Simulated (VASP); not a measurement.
# TiSe (F-43m) in VASP: reference runs, part 2 of 2

VASP 6.6.1. Earlier steps stand in the parts before.

### Step 8. Equation of state, PBE, 31.07 Å³/atom (volume scaled by 1.04)

The input, INCAR:

```
ALGO     = Normal         # electronic algorithm
EDIFF    = 1E-7           # SCF threshold, eV
ENCUT    = 520            # plane-wave cutoff, eV
GGA      = PE             # functional
ISIF     = 2              # what is computed and relaxed
ISMEAR   = -1             # smearing method
LASPH    = T              # aspherical terms in the spheres
LCHARG   = F              # write CHGCAR
LREAL    = F              # projectors in reciprocal space
LWAVE    = F              # write WAVECAR
NBANDS   = 16             # bands
NELM     = 60             # most SCF steps
PREC     = Accurate       # precision mode
SIGMA    = 0.05           # smearing width, eV
```

The input, KPOINTS:

```
k-points
0
Gamma
  8 8 8
```

The input, POSCAR:

```
TiSe
1.0
    0.0000000000      3.1438373281      3.1438373281
    3.1438373281      0.0000000000      3.1438373281
    3.1438373281      3.1438373281      0.0000000000
Ti Se
1 1
Direct
    0.0000000000      0.0000000000      0.0000000000
    0.2500000000      0.2500000000      0.2500000000
```

Potentials or basis: VASP PAW PBE potentials, release 64 (Ti_sv, Se).

Started as:

```sh
> cat potpaw_PBE.64/Ti_sv/POTCAR potpaw_PBE.64/Se/POTCAR > POTCAR
> mpirun -np 1 vasp_std > vasp.out
```

OUTCAR:

```text
EDIFF = 1E-7
   ENCUT = 520
   GGA = PE
   ISIF = 2
   ISMEAR = -1
   LASPH = T
   LREAL = F
   NELM = 60
   PREC = Accurate

 Found     29 irreducible k-points:

 Following reciprocal coordinates:
            Coordinates               Weight
  0.000000  0.000000  0.000000      1.000000
  0.125000  0.000000  0.000000      8.000000
  0.250000  0.000000  0.000000      8.000000
  0.375000  0.000000  0.000000      8.000000
  0.500000  0.000000  0.000000      4.000000
  0.125000  0.125000  0.000000      6.000000
   k-points           NKPTS =     29   k-points in BZ     NKDIM =     29   number of bands    NBANDS=     16
   number of dos      NEDOS =    301   number of ions     NIONS =      2
   total plane-waves  NPLWV =  46656
   dimension x,y,z NGX =    36 NGY =   36 NGZ =   36
   dimension x,y,z NGXF=    72 NGYF=   72 NGZF=   72
   ions per type =               1   1
   NGX,Y,Z   is equivalent  to a cutoff of  13.46, 13.46, 13.46 a.u.
   NGXF,Y,Z  is equivalent  to a cutoff of  26.92, 26.92, 26.92 a.u.
 SYSTEM =  unknown system
   PREC   = accura    normal or accurate (medium, high low for compatibility)
   ISTART =      0    job   : 0-new  1-cont  2-samecut
   ICHARG =      2    charge: 1-file 2-atom 10-const
   ISPIN  =      1    spin polarized calculation?
   LNONCOLLINEAR =      F non collinear calculations
   LSORBIT =      F    spin-orbit coupling
   LASPH  =      T    aspherical Exc in radial PAW
   ENCUT  =  520.0 eV  38.22 Ry    6.18 a.u.   8.27  8.27  8.27*2*pi/ulx,y,z
   NELM   =     60;   NELMIN=  2; NELMDL= -5     # of ELM steps
   EDIFF  = 0.1E-06   stopping-criterion for ELM
   LREAL  =      F    real-space projection
   EDIFFG = 0.1E-05   stopping-criterion for IOM
   NSW    =      0    number of steps for IOM
   IBRION =     -1    ionic relax: 0-MD 1-quasi-New 2-CG
   NFREE  =      0    steps in history (QN), initial steepest desc. (CG)
   ISIF   =      2    stress and relaxation
   ISYM   =      2    0-nonsym 1-usesym 2-fastsym
   POTIM  = 0.5000    time-step for ionic-motion
   TEBEG  =    0.0;   TEEND  =   0.0 temperature during run
   PSTRESS=    0.0 pullay stress
   NELECT =      18.0000    total number of electrons
   NUPDOWN=      -1.0000    fix difference up-down
   EMIN   =  10.00;   EMAX   =-10.00  energy-range for DOS
   EFERMI =   0.00;   METHOD = LEGACY
   ISMEAR =    -1;   SIGMA  =   0.05  broadening in eV -4-tet -1-fermi 0-gaus
   EFERMI_NEDOS =   21; number of points for ismear=-14 and -15
   IALGO  =     38    algorithm
   IMIX   =      4    mixing-type and parameters
     AMIX     =   0.40;   BMIX     =  1.00
     AMIX_MAG =   1.60;   BMIX_MAG =  1.00
  volume/ion in A,a.u.               =      31.07       209.69
  Fermi-wavevector in a.u.,A,eV,Ry     =   1.083167  2.046890 15.963059  1.173252
  Thomas-Fermi vector in A             =   2.219227
   LORBIT       =      0    0 simple, 1 ext, 2 COOP (PROOUT), +10 PAW based schemes
   GGA     = PE    functional components
   LHFCALC =     F    Hartree Fock is set to
   AEXX    =    0.0000 exact exchange contribution
   IVDW    =     0    specifies the selected vdW correction
   LEPSILON=     F    determine dielectric tensor
   LRPA    =     F    only Hartree local field effects (RPA)
 non-spin polarized calculation
  energy-cutoff  :      520.00
  volume of cell :       62.15
 maximum number of plane-waves:      1700
 NGX is ok and might be reduce to    36
   NGX = 17   NGY = 17   NGZ = 17

 number of electron      17.9999996 magnetization

 Free energy of the ion-electron system (eV)
  ---------------------------------------------------
  ext. energy  EPLUGINS =         0.00000000
  ---------------------------------------------------
  free energy    TOTEN  =       -11.91928959 eV

  energy without entropy =      -11.86670675  energy(sigma->0) =      -11.89299817

 E-fermi :   3.4223     XC(G=0):  -8.4056

 val. band max:        3.4166938818   @ k =   0.5000   0.1250   0.0000
 cond. band min:       3.4304274178   @ k =  -0.3750   0.3750   0.1250
 fundamental gap:      0.0137335359
 Fermi energy:         3.4222921290

 k-point     1 :       0.0000    0.0000    0.0000
  band No.  band energies     occupation
      1     -54.5228      2.00000
      2     -30.7837      2.00000
      3     -30.7837      2.00000
      4     -30.7837      2.00000
      5     -10.3285      2.00000
      6      -0.0884      2.00000
[... 8 lines left out ...]
     15       9.0423      0.00000
     16       9.0423      0.00000

 k-point     2 :       0.1250    0.0000    0.0000
  band No.  band energies     occupation
      1     -54.5228      2.00000
      2     -30.7850      2.00000
      3     -30.7839      2.00000
      4     -30.7839      2.00000
      5     -10.2851      2.00000
      6      -0.3542      2.00000
[... 8 lines left out ...]
     15       8.8005      0.00000
     16       9.2230      0.00000

 k-point     3 :       0.2500    0.0000    0.0000
  band No.  band energies     occupation
      1     -54.5226      2.00000
      2     -30.7879      2.00000
      3     -30.7843      2.00000
      4     -30.7843      2.00000
      5     -10.1780      2.00000
      6      -0.8483      2.00000
[... 8 lines left out ...]
     15       8.5416      0.00000
     16       9.5220      0.00000

 k-point     4 :       0.3750    0.0000    0.0000
  band No.  band energies     occupation
      1     -54.5225      2.00000
      2     -30.7908      2.00000
      3     -30.7848      2.00000
      4     -30.7848      2.00000
      5     -10.0670      2.00000
      6      -1.2305      2.00000
[... 8 lines left out ...]
     15       8.7724      0.00000
     16       9.5922      0.00000

 k-point     5 :       0.5000    0.0000    0.0000
  band No.  band energies     occupation
      1     -54.5225      2.00000
      2     -30.7920      2.00000
      3     -30.7850      2.00000
      4     -30.7850      2.00000
      5     -10.0198      2.00000
      6      -1.3688      2.00000
[... 8 lines left out ...]
     15       9.0728      0.00000
     16       9.5712      0.00000

 k-point     6 :       0.1250    0.1250    0.0000
  band No.  band energies     occupation
      1     -54.5228      2.00000
      2     -30.7850      2.00000
      3     -30.7842      2.00000
      4     -30.7842      2.00000
      5     -10.2708      2.00000
      6      -0.3986      2.00000
[... 8 lines left out ...]
     15       8.5767      0.00000
     16       9.3960      0.00000

 [... further k-points ...]

------------------------ aborting loop because EDIFF is reached ----------------------------------------

  FORCE on cell =-STRESS in cart. coord.  units (eV):
  Direction    XX          YY          ZZ          XY          YZ          ZX
  --------------------------------------------------------------------------------------
  -------------------------------------------------------------------------------------
  Total       -4.0915375     -4.0915375     -4.0915375      0.0000000      0.0000000     -0.0000000
  in kB     -105.4840800   -105.4840800   -105.4840800      0.0000000      0.0000000     -0.0000000
  external PRESSURE =    -105.4840800 kB  Pullay stress =       0.0000000 kB

 VOLUME and BASIS-vectors are now :
 -----------------------------------------------------------------------------
  energy-cutoff  :      520.00
  volume of cell :       62.15
      direct lattice vectors                 reciprocal lattice vectors
     0.000000000  3.143837328  3.143837328    -0.159041308  0.159041308  0.159041308
     3.143837328  0.000000000  3.143837328     0.159041308 -0.159041308  0.159041308
     3.143837328  3.143837328  0.000000000     0.159041308  0.159041308 -0.159041308

 POSITION                                       TOTAL-FORCE (eV/Angst)
 -----------------------------------------------------------------------------------
      0.00000      0.00000      0.00000        -0.000000      0.000000     -0.000000
      1.57192      1.57192      1.57192         0.000000     -0.000000      0.000000
 -----------------------------------------------------------------------------------
    total drift:                                0.000000      0.000000      0.000000

  FREE ENERGIE OF THE ION-ELECTRON SYSTEM (eV)
  ---------------------------------------------------
  free  energy   TOTEN  =       -11.9192895857 eV

  energy  without entropy=      -11.8667067452  energy(sigma->0) =      -11.89299817
```

Wall time 42 s (1 thread of AMD EPYC 7R43 (Zen 3), shared host); peak memory 0.17 GiB.

What came out:

| Property | Result |
| --- | --- |
| Free energy | -11.9193 eV |
| Pressure | -10.5 GPa |
| Band gap on the k mesh | none (metal or under the smearing width) |

### Step 9. Equation of state, PBE, 31.67 Å³/atom (volume scaled by 1.06)

The input, INCAR:

```
SYSTEM = TiSe
PREC = Accurate
ENCUT = 520
EDIFF = 1E-7
ISMEAR = -1
SIGMA = 0.05
LREAL = .False.
LASPH = .True.
NELM = 60
ALGO = Normal
ISIF = 2
LWAVE = .False.
LCHARG = .False.
GGA = PE
NBANDS = 16
```

The input, KPOINTS:

```
regular mesh
0
Gamma
  8 8 8
  0 0 0
```

The input, POSCAR:

```
TiSe
1.0
    0.0000000000      3.1638623096      3.1638623096
    3.1638623096      0.0000000000      3.1638623096
    3.1638623096      3.1638623096      0.0000000000
Ti Se
1 1
Direct
    0.0000000000      0.0000000000      0.0000000000
    0.2500000000      0.2500000000      0.2500000000
```

Potentials or basis: VASP PAW PBE potentials, release 64 (Ti_sv, Se).

Started as:

```sh
> cat potpaw_PBE.64/Ti_sv/POTCAR potpaw_PBE.64/Se/POTCAR > POTCAR
> mpirun -np 1 vasp_std > vasp.out
```

It took 47 s on 1 thread of AMD EPYC 7R43 (Zen 3), shared host; peak memory 0.18 GiB.

Results (log left out):

```yaml
Free_energy: -11.8396 eV
Pressure: -10.8 GPa
Band_gap_on_the_k_mesh: none (metal or under the smearing width)
```

### Step 10. Equation of state, PBE

This step only gathers the single runs of the series.

Results:

```yaml
Equilibrium_volume: outside the volumes run
```

Energy against volume, from the lowest point:
```tsv
volume (Å³/atom)	energy (meV/atom)
28.085	0.00
28.683	31.97
29.280	66.16
29.878	102.25
30.475	139.97
31.073	179.07
31.670	219.34
```

### Step 11. Overview

| task | cell | gap on the mesh (eV) | pressure (GPa) |
| --- | --- | --- | --- |
| single point | as given | none | -9.8 |
| single point | atoms moved at random, drawn with an rms of 0.05 Å | none | -9.8 |
| equation of state | as given | - | - |

Alike in all rows: level PBE; potentials or basis VASP PAW PBE potentials, release 64 (Ti_sv, Se); no spin polarisation; k mesh 8 × 8 × 8; cutoff (eV) 520; smearing fermi-dirac 0.05 eV.

Total energies depend on the potentials used, so only differences within one code and one set of settings carry meaning.
